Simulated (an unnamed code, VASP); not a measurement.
Given: the input of a run of the unnamed code on AlCu.

input.yaml

```yaml
crystal:
  lattice:
    - [0.0, 2.1664965888, 2.25676728]
    - [2.1664965888, 0.0, 2.25676728]
    - [2.1664965888, 2.1664965888, 0.0]
  atoms:
    - { symbol: Al, position: [0.75, 0.75, 0.75] }
    - { symbol: Cu, position: [0.0, 0.0, 0.0] }
hamiltonian:
  xc: pbe
  pseudopotentials: { kind: paw }
kpoints:
  mp_grid: { grid: [10, 10, 10] }
scf:
  occupations: { method: fermi_dirac, width: 0.05 }
output:
  forces: true
  stress: true
  eigenvalues: true
```

Potentials or basis: unnamed-code PAW.

The run is started by

```bash
$ dft run input.yaml --threads 2 --pin off --max-ram 5632MiB --backend cpu --events-out ev --progress --plain --runs-dir out
```

Task: Set up the same calculation for VASP 6.6.1. Potentials there: VASP PAW PBE potentials, release 64 (Al, Cu).

Result: As run (the cutoff follows the program's own potentials):

INCAR

```
PREC     = Accurate       # precision mode
ENCUT    = 520            # plane-wave cutoff, eV
EDIFF    = 1E-6           # SCF threshold, eV
ISMEAR   = -1             # smearing method
SIGMA    = 0.05           # smearing width, eV
LREAL    = False          # projectors in reciprocal space
LASPH    = True           # aspherical terms in the spheres
NELM     = 100            # most SCF steps
ALGO     = Normal         # electronic algorithm
ISIF     = 2              # what is computed and relaxed
LWAVE    = False          # write WAVECAR
LCHARG   = True           # write CHGCAR
GGA      = PE             # functional
LELF     = True           # ELF
LVHAR    = True         
NBANDS   = 14             # bands
```

KPOINTS

```
regular mesh
0
Gamma
  10 10 10
```

The input POSCAR:

```
AlCu
1.0
    0.0000000000      2.1664965888      2.2567672800
    2.1664965888      0.0000000000      2.2567672800
    2.1664965888      2.1664965888      0.0000000000
Al Cu
1 1
Direct
    0.7500000000      0.7500000000      0.7500000000
    0.0000000000      0.0000000000      0.0000000000
```

Potentials or basis: VASP PAW PBE potentials, release 64 (Al, Cu).

Command:

```bash
$ cat potpaw_PBE.64/Al/POTCAR potpaw_PBE.64/Cu/POTCAR > POTCAR
$ mpirun -np 1 vasp_std > vasp.out
```

Both were run:

|  | VASP | unnamed code | unnamed code less VASP |
| --- | --- | --- | --- |
| gap on the k mesh at the Fermi level (eV) | none | none | - |
| pressure (GPa) | 151.9 | 152.3 | +0.48 |
| largest component of the traceless stress (GPa) | 9.20 | 9.20 | +0.004 |

A gap of «none» marks a metal or a gap that the smearing closes. The two sets of potentials don't hold the same shells in valence.

Caveats: the cell as given lies far from equilibrium.

How long it took:

|  | unnamed code | VASP |
| --- | --- | --- |
| wall time | 1.6 s | not given |
| run on | 2 threads | 1 core |
| processor | Arm Neoverse V2 | Intel Xeon 6975P-C (Granite Rapids) |
| launch command | `dft run input.yaml --threads 2 --pin off --max-ram 5632MiB --backend cpu --events-out ev --progress --plain --runs-dir out` | `mpirun -np 1 vasp_std > vasp.out` |

Each time is that of a single run on a host shared with other jobs, which can slow it. A time includes anything else that the run computed. The unnamed code was a development build.
